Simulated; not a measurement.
## BaPtSb-type ThCuSi

Computed with an electronic-structure code (plane waves, PAW, 420 eV cutoff): PBEsol, scalar-relativistic, no spin polarisation, 10×10×8 k-mesh, Gaussian smearing of 0.05 eV. The datasets are the program's generated set soft_2.

```yaml
crystal:
  lattice:
    - [4.07169, 0.00000, 0.00000]
    - [-2.03584, 3.52618, 0.00000]
    - [0.00000, 0.00000, 4.08783]
  atoms:
    - { symbol: Th, position: [0.00000, 0.00000, 0.00000] }
    - { symbol: Cu, position: [0.66667, 0.33333, 0.50000] }
    - { symbol: Si, position: [0.33333, 0.66667, 0.50000] }
```

The start was a prototype's sites filled with these elements, not a measured cell.

Cell and atoms are those of this level's equilibrium.

The cell has space group P-6m2 (read at 0.01 Å). In it the stress is 0.02, 0.02, -0.03, 0.00, 0.00, 0.00 GPa and the largest force component 0.000 eV/Å. Each change below starts from this cell, without further relaxation. Stress is in GPa, positive in compression, in the order xx, yy, zz, yz, xz, xy; energies are counted from the cell above and are free energies with the smearing's entropy, which match forces and stress in a metal.

**Question.** What happens when atom 3 (Si) is moved by 0.08 Å along z?

**Answer.** The energy changes by 14.9 meV per cell, and the force on it along the shift is -0.371 eV/Å (−F/u = 4.64 eV/Å²). Stress: 0.13, 0.13, 0.05, 0.00, 0.00, 0.00.
```tsv
atom	Fx (eV/Å)	Fy	Fz
Th1	0.000	0.000	0.337
Cu2	0.000	0.000	0.034
Si3	0.000	0.000	-0.371
```
In a harmonic crystal the energy would rise by −½F·u = ½ × 4.64 × 0.08² eV = 14.9 meV, which matches.

**Question.** What stress follows from an engineering strain of -1 % in yz, atoms carried along?

**Answer.** 0.03, 0.03, -0.02, 0.80, 0.00, 0.00 GPa; the energy changes by 1.5 meV per cell.
The change of the stress over the strain gives a clamped-atom stiffness of about 80 GPa for this component.
In a harmonic crystal the energy would rise by V(½Cε² − σ₀ε), with σ₀ the stress of the unstrained cell, = 1.5 meV, which matches.

Spin–orbit coupling, which matters for such heavy elements, is left out. The cell is a metal with an odd number of electrons, and spin polarisation wasn't tried.

Run times: 3 timed runs behind this (PBEsol single point; inputs of 3 atoms) took 8.2 to 27 s of wall time each, on 4 threads (processor not recorded). Launch command: `dft run input.yaml --threads 4 --pin off --max-ram 4096MiB --backend cpu --events-out ev --progress --plain --runs-dir out`. The program was a development build.
